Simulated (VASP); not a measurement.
# GaN: excitons of finite momentum

GaN, F-43m (no. 216), 2 atoms in the cell. PBE, G0W0 and BSE; PAW potentials Ga_d_GW, N_GW (PBE set).

GW step before the BSE: G0W0.

## Input

INCAR.step1:
```
  EDIFF = 1E-8
  ENCUT = 420
  ISMEAR = 0
  KPAR = 4
  LASPH = T
  LCHARG = F
  LWAVE = T
  PREC = Accurate
  SIGMA = 0.02
```

INCAR.step2, as INCAR.step1 but for:
```
- EDIFF = 1E-8
+ ALGO = Exact
+ EDIFF = 1E-7
+ ISTART = 1
+ LOPTICS = T
+ NBANDS = 69
+ NEDOS = 2000
+ NELM = 1
```

INCAR.step3:
```
  ALGO = EVGW0
  ENCUT = 420
  ENCUTGW = 120
  ISMEAR = 0
  ISTART = 1
  KPAR = 4
  LASPH = T
  LCHARG = F
  LWAVE = T
  NBANDS = 69
  NBANDSGW = 25
  NELMGW = 1
  NOMEGA = 48
  PREC = Accurate
  PRECFOCK = Fast
  SIGMA = 0.02
```

INCAR.step4:
```
  ALGO = BSE
  ANTIRES = 2
  CSHIFT = 0.15
  ENCUT = 420
  ENCUTGW = 120
  IBSE = 2
  ISMEAR = 0
  ISTART = 1
  KPAR = 4
  KPOINT_BSE = 1
  LASPH = T
  LCHARG = F
  LWAVE = F
  NBANDS = 69
  NBANDSO = 4
  NBANDSV = 4
  NBSEEIG = 4
  NOMEGA = 1000
  OMEGAMAX = 25
  PREC = Accurate
  PRECFOCK = Fast
  SIGMA = 0.02
```

INCAR.step5, as INCAR.step4 but for:
```
- KPOINT_BSE = 1
+ KPOINT_BSE = 3
```

INCAR.step6 to INCAR.step11 change the same tag again: KPOINT_BSE = 6, 9, 11, 13, 14, 16.

KPOINTS:
```
k-points
0
Gamma
  6 6 6
```

POSCAR:
```
GaN
1.0
    0.0000000000      2.2535006075      2.2535006075
    2.2535006075      0.0000000000      2.2535006075
    2.2535006075      2.2535006075      0.0000000000
Ga N
1 1
Direct
    0.0000000000      0.0000000000      0.0000000000
    0.2500000000      0.2500000000      0.2500000000
```

Commands (each step's output is kept before the next begins):
```
cat potpaw_PBE.64/Ga_d_GW/POTCAR potpaw_PBE.64/N_GW/POTCAR > POTCAR
cp INCAR.step1 INCAR
mpirun -np 4 vasp_std > vasp.out
cp INCAR.step2 INCAR
mpirun -np 4 vasp_std > vasp.out
cp INCAR.step3 INCAR
mpirun -np 4 vasp_std > vasp.out
cp INCAR.step4 INCAR
mpirun -np 4 vasp_std > vasp.out
cp INCAR.step5 INCAR
mpirun -np 4 vasp_std > vasp.out
cp INCAR.step6 INCAR
mpirun -np 4 vasp_std > vasp.out
cp INCAR.step7 INCAR
mpirun -np 4 vasp_std > vasp.out
cp INCAR.step8 INCAR
mpirun -np 4 vasp_std > vasp.out
cp INCAR.step9 INCAR
mpirun -np 4 vasp_std > vasp.out
cp INCAR.step10 INCAR
mpirun -np 4 vasp_std > vasp.out
cp INCAR.step11 INCAR
mpirun -np 4 vasp_std > vasp.out
```

## Result

- Direct quasiparticle gap on the mesh (eV): 2.83
- Direct Kohn-Sham gap on the mesh (eV): 1.71

One ground state, settings moved in the last step alone:

| Settings | q (reciprocal lattice) | ε at zero frequency | First excitation (eV) | First bright (eV) | Time (s) |
|---|---|---|---|---|---|
| q point 1 | 0.000 0.000 0.000 | 6.36 | 2.462 | 2.462 | 53 |
| q point 3 | 0.333 0.000 0.000 | 2.81 | 3.298 | 5.355 | 54 |
| q point 6 | 0.333 0.167 0.000 | 3.15 | 3.987 | 4.096 | 56 |
| q point 9 | -0.167 0.167 0.000 | 3.49 | 2.907 | 4.511 | 53 |
| q point 11 | 0.500 0.333 0.000 | 2.14 | 3.963 | 3.970 | 50 |
| q point 13 | 0.500 0.500 0.000 | 1.81 | 3.660 | 3.669 | 45 |
| q point 14 | 0.500 0.333 0.167 | 2.49 | 4.110 | 5.147 | 46 |
| q point 16 | -0.333 0.500 0.167 | 1.57 | 4.553 | 4.553 | 48 |

Make-up of the lowest excitation at q = 0 on this mesh, one of several of nearly equal energy, so its shares depend on the choice among them:

| k point | From band | To band | Share |
|---|---|---|---|
| 0.000 0.000 0.000 | 7 | 10 | 0.97 |
| 0.000 0.000 0.000 | 8 | 10 | 0.02 |
| 0.167 0.000 0.000 | 8 | 10 | 0.00 |
| -0.167 0.000 0.000 | 8 | 10 | 0.00 |
| 0.000 0.167 0.000 | 8 | 10 | 0.00 |
| 0.000 -0.167 0.000 | 8 | 10 | 0.00 |

Limits: The 6×6×6 mesh is coarse for a spectrum: peaks stand apart that a denser mesh merges, and ε at zero frequency comes out too high; bands, mesh and cutoff of the G0W0 step are small, so absolute energies aren't converged; the pairs hold 4 valence and 4 conduction bands, and what lies beyond is missing from ε; on so coarse a mesh the pull between electron and hole comes out too strong, so excitations lie too far below the gap.

VASP 6.6.1 took 487 s on 4 cores (Intel Xeon Platinum 8488C (Sapphire Rapids)), a shared host.
